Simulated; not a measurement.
Molecular dynamics on a 1×1×1 supercell (4 atoms) of Cd₂SeO (ordering on zincblende), relaxed with r2SCAN. Forces come from r2SCAN in a PAW code: a Nosé-Hoover thermostat at fixed volume, 1000 K, steps of 2 fs. Classical nuclei, no spin polarisation; a few dozen steps show the first response, not equilibrium. The structure comes from a prototype and may be hypothetical.

```yaml
crystal:
  lattice:
    - [1.9576243339, 1.1302349361, 6.5940101655]
    - [-1.9576243339, 1.1302349361, 6.5940101655]
    - [0.0, -2.2604698723, 6.5940101655]
  atoms:
    - { symbol: O, position: [-0.0012725003, -0.0012725003, -0.0012725003] }
    - { symbol: Se, position: [0.5047071711, 0.5047071711, 0.5047071711] }
    - { symbol: Cd, position: [0.6379905752, 0.6379905752, 0.6379905752] }
    - { symbol: Cd, position: [0.1085747539, 0.1085747539, 0.1085747539] }
kpoints:
  mp_grid: { grid: [4, 4, 4] }
hamiltonian:
  xc: r2scan
scf:
  occupations: { method: fermi_dirac, width: 0.086 }
md:
  ensemble: nvt_nose_hoover
  temperature: 1000
  timestep: 2.0
  n_steps: 40
  initial_velocities: maxwell_boltzmann
  seed: 1939
```

Command: `dft run input.yaml --threads 4 --pin off --max-ram 3686MiB --backend cpu --events-out ev --progress --plain --runs-dir out`. It took 3 min on 4 threads of Arm Neoverse V1 (shared host); peak host memory 0.67 GiB.

```csv
step,t (fs),T (K),free energy F from step 0 (meV/atom),kinetic energy (meV/atom),largest force (eV/Å)
0,0,1000,0.0,96.9,0.05
1,2,995,0.5,96.5,0.10
2,4,983,1.7,95.3,0.18
3,6,964,3.5,93.4,0.26
4,8,940,5.9,91.1,0.33
5,10,912,8.6,88.4,0.39
6,12,880,11.7,85.3,0.43
7,14,847,15.0,82.1,0.47
8,16,812,18.4,78.7,0.51
9,18,776,21.9,75.2,0.56
10,20,741,25.4,71.8,0.61
11,22,705,28.9,68.4,0.64
12,24,671,32.2,65.1,0.71
13,26,639,35.5,61.9,0.78
14,28,607,38.7,58.9,0.86
15,30,578,41.6,56.0,0.93
16,32,550,44.5,53.3,1.00
17,34,525,47.1,50.9,1.06
18,36,501,49.5,48.6,1.13
19,38,481,51.7,46.6,1.18
20,40,462,53.6,44.8,1.23
21,42,446,55.4,43.3,1.27
22,44,433,56.9,42.0,1.30
23,46,423,58.1,41.0,1.33
24,48,415,59.1,40.2,1.35
25,50,409,59.9,39.7,1.36
26,52,406,60.5,39.4,1.37
27,54,406,60.8,39.4,1.37
28,56,408,60.9,39.6,1.36
29,58,413,60.8,40.1,1.34
30,60,421,60.4,40.8,1.32
31,62,431,59.8,41.8,1.29
32,64,444,59.0,43.1,1.25
33,66,460,58.0,44.6,1.20
34,68,479,56.7,46.4,1.15
35,70,500,55.3,48.4,1.09
36,72,523,53.6,50.7,1.02
37,74,548,51.9,53.1,0.94
38,76,575,50.1,55.7,0.86
39,78,602,48.2,58.4,0.81
40,80,631,46.3,61.2,0.79
```

The temperature starts at 1000 K, is lowest at step 27 (406 K, 54 fs) and ends at 631 K. The thermostat hasn't had time to restore it. The atoms start on their lattice sites with kinetic energy alone, so much of it first passes into potential energy. By the last step the atoms have moved 0.25 Å in the root mean square, the drift of the whole cell taken out, 0.34 Å at most.

Positions (Å) and forces (eV/Å) at step 40:
```
O   -0.280   0.042   0.083     0.156   0.394  -0.058
Se   0.025  -0.181  10.011    -0.003  -0.009   0.055
Cd  -0.028   0.302  12.511    -0.021  -0.425   0.671
Cd   0.050  -0.181   2.223    -0.132   0.039  -0.667
```
